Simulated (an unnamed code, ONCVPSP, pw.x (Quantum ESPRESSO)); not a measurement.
**Equation-of-state test of one ONCV potential (boron (B))**

- Element: B (Z = 5)
- Generator: ONCVPSP 4.0.1.1 (patched build)
- Type: optimised norm-conserving Vanderbilt (ONCV)
- Functional: PBE
- Relativity: scalar-relativistic
- Frozen core: [He]
- Valence charge: 3
- Reference configuration: 2s2 2p1
- Partial waves: 2s: rc 1.40 bohr, ncon 4, nbas 7, qcut 5.1 1/bohr, 2 projectors, debl 0.25 Ha; 2p: rc 3.55 bohr, ncon 4, nbas 8, qcut 4.1 1/bohr, 3 projectors, debl 3.1 Ha
- Local potential: polynomial inside 1.25 bohr (lpopt 5, dvloc0 0 Ha)
- Core correction: polynomial model core, fcfact 0.7

In the s channel the program set the typed energies aside and used -0.347, 0.250 Ha.

Atomic tests: cutoffs needed: 11 Ha and 27 Ha (the cutoffs (Ha) at which the residual kinetic energy of the hardest occupied pseudo-wave falls to 1 and 0.1 mHa per electron); ghost test: no bound ghost flagged; GHOST(+) flagged for p at 175.1 eV; largest excitation error: +460 meV (all-electron minus pseudo) for 2s1 2p0, out of 4 test configurations.

Crystal test: bcc B in pw.x 7.5, no spin, 18³ k-points, Fermi–Dirac smearing 0.01 Ry, cutoffs 65/260 Ry. The reference is all-electron LAPW (unnamed code) with the same functional, mesh and smearing; V0 and B0 come from Birch–Murnaghan fits to the pressures at five volumes. Errors are pseudo minus all-electron; Δ is the rms difference of the E(V) curves that follow from these fits, minima aligned, over ±6 % about the mean V0. Mesh and smearing are coarse, so the numbers serve the comparison and aren't converged zero-temperature values; the lattice is a test structure that the element need not adopt.

All-electron: a0 = 2.308 Å (V0 = 6.15 Å³/atom), B0 = 225.7 GPa.

How far does the potential miss the all-electron equation of state?

converged, but broken (pressure over 100 GPa off). The pressure does not cross zero within the volumes sampled, so no fit is given. The largest radius (3.55 bohr) exceeds half the bond length (1.89 bohr), so the spheres overlap, which is one possible source of error among others. The free energy does not fall steadily as the cutoff rises, most likely since the density grid, which shrinks with it, is too coarse for the model core; the lower cutoffs are not converged. The pseudo pressure rises with volume over the whole range, a mechanical instability. A pressure error of this size marks a broken potential; the numbers have no physical meaning.

```json
{"V (Å³/atom)": "5.869", "P all-electron (GPa)": "11.78", "P pseudo (GPa)": "151.00"}
{"V (Å³/atom)": "6.024", "P all-electron (GPa)": "4.93", "P pseudo (GPa)": "162.30"}
{"V (Å³/atom)": "6.178", "P all-electron (GPa)": "-1.02", "P pseudo (GPa)": "173.80"}
{"V (Å³/atom)": "6.332", "P all-electron (GPa)": "-6.17", "P pseudo (GPa)": "184.66"}
{"V (Å³/atom)": "6.487", "P all-electron (GPa)": "-10.61", "P pseudo (GPa)": "195.03"}
```

At the middle volume, how do free energy and pressure move when the wave cutoff is lowered (ecutrho kept at four times it)?

| cutoff (Ry) | shift of F (meV/atom) | shift of P (GPa) |
| --- | --- | --- |
| 29 | -15.4 | +0.18 |
| 39 | -17.5 | +2.87 |
| 52 | -1.8 | +0.08 |

Input at the middle volume:

```
&control
  calculation='scf', prefix='x', pseudo_dir='./', outdir='./tmp', tstress=.true., disk_io='none'
/
&system
  ibrav=0, nat=1, ntyp=1, ecutwfc=65, ecutrho=260, nbnd=8,
  occupations='smearing', smearing='fd', degauss=0.01
/
&electrons
  conv_thr=1e-09, mixing_beta=0.4, electron_maxstep=70
/
ATOMIC_SPECIES
B 1.0 B.UPF
CELL_PARAMETERS angstrom
  -1.15592406 1.15592406 1.15592406
  1.15592406 -1.15592406 1.15592406
  1.15592406 1.15592406 -1.15592406
ATOMIC_POSITIONS crystal
B 0.0000 0.0000 0.0000
K_POINTS automatic
18 18 18 0 0 0
```

```bash
pw.x < B.scf.in > B.scf.out
```

Lines of the output:

```
Message from routine setup:
     using ibrav=0 with symmetry is DISCOURAGED, use correct ibrav instead
     lattice parameter (alat)  =       3.7835  a.u.
     unit-cell volume          =      41.6912 (a.u.)^3
     number of electrons       =         3.00
     number of Kohn-Sham states=            8
     kinetic-energy cutoff     =      65.0000  Ry
     charge density cutoff     =     260.0000  Ry
     scf convergence threshold =      1.0E-09
     Exchange-correlation= PBE
     number of k points=   195  Fermi-Dirac smearing, width (Ry)=  0.0100
     iteration #  1     ecut=    65.00 Ry     beta= 0.40
     total energy              =      -5.48883732 Ry
     estimated scf accuracy    <       0.00399669 Ry
     iteration #  2     ecut=    65.00 Ry     beta= 0.40
     total energy              =      -5.48963888 Ry
     estimated scf accuracy    <       0.00149263 Ry
     iteration #  3     ecut=    65.00 Ry     beta= 0.40
     total energy              =      -5.48968330 Ry
     estimated scf accuracy    <       0.00000213 Ry
     iteration #  4     ecut=    65.00 Ry     beta= 0.40
     c_bands:  1 eigenvalues not converged
     total energy              =      -5.48968519 Ry
     estimated scf accuracy    <       0.00000389 Ry
     iteration #  5     ecut=    65.00 Ry     beta= 0.40
     total energy              =      -5.48968527 Ry
     estimated scf accuracy    <          6.0E-09 Ry
     iteration #  6     ecut=    65.00 Ry     beta= 0.40
     total energy              =      -5.48968528 Ry
     estimated scf accuracy    <       0.00000002 Ry
     iteration #  7     ecut=    65.00 Ry     beta= 0.40
     the Fermi energy is    14.9659 ev
!    total energy              =      -5.48968528 Ry
     estimated scf accuracy    <          8.0E-11 Ry
     smearing contrib. (-TS)   =      -0.00136928 Ry
     The total energy is F=E-TS. E is the sum of the following terms:
     one-electron contribution =       5.07883895 Ry
     hartree contribution      =       0.02163767 Ry
     xc contribution           =      -3.09167613 Ry
     ewald contribution        =      -7.49711649 Ry
     convergence has been achieved in   7 iterations
          total   stress  (Ry/bohr**3)                   (kbar)     P=     1738.04
     Message from routine punch:
     Nothing written, as per user request (disk_io='none')
```

The run at the middle volume (195 k-points, 7 iterations) took about 4.7 s on one core of a shared host (Neoverse-V1, 32 threads, 247 GiB, load 26).
